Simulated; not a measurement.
Method: PBEsol, scalar-relativistic; no spin polarisation; PAW, 420 eV, 10×10×10 k-mesh, Gaussian smearing of 0.05 eV. The datasets are the program's generated set soft_2.

A compound XC2 has these computed properties.

```
Space group                                           : I4/mmm (No. 139)
Conventional cell                                     : a = 4.313 Å, b = 4.313 Å, c = 7.170 Å, α = 90.00°, β = 90.00°, γ = 90.00°
Volume                                                : 22.23 Å³/atom
Band gap                                              : 1.37 eV
Smallest direct gap                                   : 2.13 eV
Formation energy from the elements (0 K, uncorrected) : 0.16 eV/atom (unstable against the elements)
Bulk modulus (Birch–Murnaghan)                        : 45 GPa
Pressure derivative B0′                               : 4.6
Elastically stable                                    : no (eigenvalue of -12.1 GPa)
```

Sites: X on 2a, C on 4e.

**Question.** Which element is X?
A. Ba
B. Ce
C. Cs
D. La

**Answer.** A. X is Ba, so the compound is BaC2.

The start was a prototype's sites filled with these elements, not a measured cell.

Semilocal functionals underestimate band gaps, commonly by a third or more. These numbers lack spin–orbit coupling.

Wall-clock times with 3 atoms in the input, where recorded: PBEsol single point, 8.1 s; PBEsol fixed-volume relaxation (4 runs), 15 to 17 s each; PBEsol elastic-constant run, 2.4 min. They ran on 4 threads (processor not recorded). Each time covers all that its run computed. The program was a development build.
